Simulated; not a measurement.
Predict the output of the script below (the Python package of the program (0.2.0)).

`transition_in3cu.py`:
```python
import dft as az
import numpy as np


def reo3(first, second, a):
    return (
        az.Lattice.cubic(a)
        .space_group(221)
        .atom(first, (0, 0, 0))
        .atom(second, (0.5, 0, 0))
    )


def cu3au(first, second, a):
    return (
        az.Lattice.cubic(a)
        .space_group(221)
        .atom(first, (0, 0, 0))
        .atom(second, (0, 0.5, 0.5))
    )


def solve(name, crystal, pressure=0.0):
    calc = (
        crystal.calculation()
        .functional("lda")
        .basis(630, density_ratio=4)
        .scf(max_iterations=100)
        .kpoints(spacing=0.3)
        .occupations("fermi_dirac", width=0.1)
    )
    calc = calc.relax(force_tolerance=0.03, max_steps=40, cell=True, pressure=pressure)
    return calc.run()


def volume_per_atom(outcome):
    return abs(np.linalg.det(outcome.lattice.cell_ang)) / len(outcome.lattice.sites)


def main() -> None:
    phases = {}
    phases["ReO3"] = reo3("Cu", "In", 4.89)
    phases["Cu3Au"] = cu3au("Cu", "In", 4.48)

    pressures = [0, 5, 10, 20]
    enthalpy, volume = {name: [] for name in phases}, {name: [] for name in phases}
    for p in pressures:
        for name, crystal in phases.items():
            o = solve(name, crystal, pressure=p)
            volume[name].append(volume_per_atom(o))
            enthalpy[name].append(o.report["energy_sigma0_ev"] / len(o.lattice.sites) + p * volume[name][-1] / 160.21766)
    gap = np.array(enthalpy["Cu3Au"]) - np.array(enthalpy["ReO3"])
    rows = [(p, va, vb, 1000 * d) for p, va, vb, d in zip(pressures, volume["ReO3"], volume["Cu3Au"], gap)]
    print("   P (GPa)  V ReO3 (A^3/atom)  V Cu3Au (A^3/atom)  H(Cu3Au) - H(ReO3) (meV/atom)")
    for row in rows:
        print(f"{row[0]:10d}  {row[1]:17.3f}  {row[2]:18.3f}  {row[3]:+29.1f}")
    crossings = [p0 - g0 * (p1 - p0) / (g1 - g0) for p0, p1, g0, g1 in zip(pressures, pressures[1:], gap, gap[1:]) if g0 * g1 < 0]
    print("crossing near", [round(float(p), 1) for p in crossings], "GPa") if crossings else print("no crossing in this range")


if __name__ == "__main__":
    main()
```

```console
$ python transition_in3cu.py
   P (GPa)  V ReO3 (A^3/atom)  V Cu3Au (A^3/atom)  H(Cu3Au) - H(ReO3) (meV/atom)
         0             30.114              20.444                         -132.6
         5             27.080              19.065                         -404.9
        10             25.301              18.064                         -639.9
        20             23.023              16.695                        -1060.3
no crossing in this range
```

What to keep in mind:
- These settings explore the input space; cutoff and mesh may be short of convergence.
- At a fixed pressure a relaxation lowers the enthalpy F + PV, while F alone can rise.
- For the metals among these phases the mesh is modest: differences between phases can be off by up to 40 meV an atom.
- Only these two structures are compared, at zero temperature and with their symmetry kept; either may be hypothetical, and another phase may be lower than both. Differences under about 40 meV an atom lie within the error of mesh and functional.
- The cells are prototypes set up for this calculation and needn't exist.
- Wall time of the script: 2.8 min on 1 thread of Arm Neoverse V1 (shared host), peak memory 0.52 GiB.
